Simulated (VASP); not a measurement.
A run of VASP 6.6.1 is set up as follows.

The input INCAR:

```
PREC = Accurate
ENCUT = 600
EDIFF = 1E-7
ISMEAR = -1
SIGMA = 0.05
LREAL = F
LASPH = T
NELM = 80
ALGO = Normal
ISIF = 3
LWAVE = F
LCHARG = F
GGA = CA
IBRION = 2
NSW = 60
EDIFFG = -0.01
PSTRESS = 50
```

The input KPOINTS:

```
Automatic mesh
0
Gamma
  10 10 6
```

File POSCAR:

```
PdAu
1.0
    3.0511124600      0.0000000000      0.0000000000
   -1.5255562300      2.6423409000      0.0000000000
    0.0000000000      0.0000000000      4.5750164600
Pd Au
1 1
Direct
    0.0000000000      0.0000000000      0.5000000000
    0.6666666700      0.3333333300      0.0000000000
```

Potentials or basis: VASP PAW LDA potentials, release 64 (Pd, Au).

The run is started by

```console
$ cat potpaw_LDA.64/Pd/POTCAR potpaw_LDA.64/Au/POTCAR > POTCAR
$ mpirun -np 1 vasp_std > vasp.out
```

Predict the band gap on the k mesh.

none (metal or under the smearing width).

What does it give for the relaxed cell?

a = 2.759 Å, b = 2.759 Å, c = 4.574 Å, α = 90.00°, β = 90.00°, γ = 120.00°.

Estimate the space group after relaxing (to 0.05 Å).

P-6m2 (No. 187).

Predict the relaxed volume.

15.08 Å³/atom.

Stress tensor (GPa, compression positive):
```
4.90 0.00 0.00
0.00 4.90 0.00
0.00 0.00 5.00
```

Caveat: the cell is relaxed towards a set pressure, so the enthalpy falls and the energy may rise; the volume moved by over 15 % at a fixed basis, so the end points are rough. Spin-orbit coupling is left out, which matters for the levels of Au.

Time and hardware: the LDA cell relaxation behind this (2 atoms in its input) needed 86 s on one MPI rank of Intel Xeon Platinum 8559C (Emerald Rapids). The host was shared with other jobs, which can slow a run.
